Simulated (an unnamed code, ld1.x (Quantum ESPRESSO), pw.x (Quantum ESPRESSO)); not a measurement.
Equation-of-state test of one PAW potential (iridium)

ld1.x (Quantum ESPRESSO) 7.5 input, shortened:

```
&input
   title='Ir', zed=77., rel=1, dft='PBE', iswitch=3,
   config='[Xe] 4f14 5d7 6s2 6p0'
 /
 &inputp
   pseudotype=3, lpaw=.true., tm=.true., lloc=-1, rcloc=2.20,
   nlcc=.true., new_core_ps=.true.,
   which_augfun='GAUSS', rmatch_augfun=1.35
 /
6
6S  1  0   2.00   0.00  1.70  2.35  0.0
6S  1  0   0.00   3.95  1.70  2.35  0.0
6P  2  1   0.00   0.00  2.95  3.50  0.0
6P  2  1   0.00   1.10  2.95  3.50  0.0
5D  3  2   7.00   0.00  1.45  1.95  0.0
5D  3  2   0.00   0.20  1.45  1.95  0.0
 &test
   configts(1)='5d7 6s2 6p0'
 /
```

Crystal test: sc Ir in pw.x 7.5, no spin, 13³ k-points, Fermi–Dirac smearing 0.01 Ry, cutoffs 60/480 Ry. The reference is all-electron LAPW (unnamed code) with the same functional, mesh and smearing; V0 and B0 come from Birch–Murnaghan fits to the pressures at five volumes. Errors are pseudo minus all-electron; Δ is the rms difference of the E(V) curves that follow from these fits, minima aligned, over ±6 % about the mean V0. Mesh and smearing are coarse, so the numbers serve the comparison and aren't converged zero-temperature values; the lattice is a test structure that the element need not adopt.

```tsv
V (Å³/atom)	P all-electron (GPa)	P pseudo (GPa)
16.105	15.75	9.50
16.529	7.96	1.98
16.953	1.24	-4.45
17.377	-4.54	-9.95
17.801	-9.51	-14.64
```

All-electron: a0 = 2.573 Å (V0 = 17.04 Å³/atom), B0 = 242.7 GPa.

Pseudopotential: mean pressure error (GPa): -5.69; a0 (Å): 2.554; a0 error (%): -0.76; B0 error (%): +7.4; Δ (meV/atom): 21.1. The largest radius (3.50 bohr) exceeds half the bond length (2.43 bohr), so the spheres overlap, which is one possible source of error among others. This is a poor potential for the solid.

Problem. At the middle volume, how do free energy and pressure move when the wave cutoff is lowered (ecutrho held at 480 Ry)?

Solution.

| cutoff (Ry) | shift of F (meV/atom) | shift of P (GPa) |
| --- | --- | --- |
| 27 | +179.6 | -16.14 |
| 36 | +16.3 | -0.30 |
| 48 | +2.1 | -0.23 |

The run at the middle volume (84 k-points, 10 iterations) took about 19 s on one core of a shared host (Neoverse-V1, 32 threads, 247 GiB, load 23).
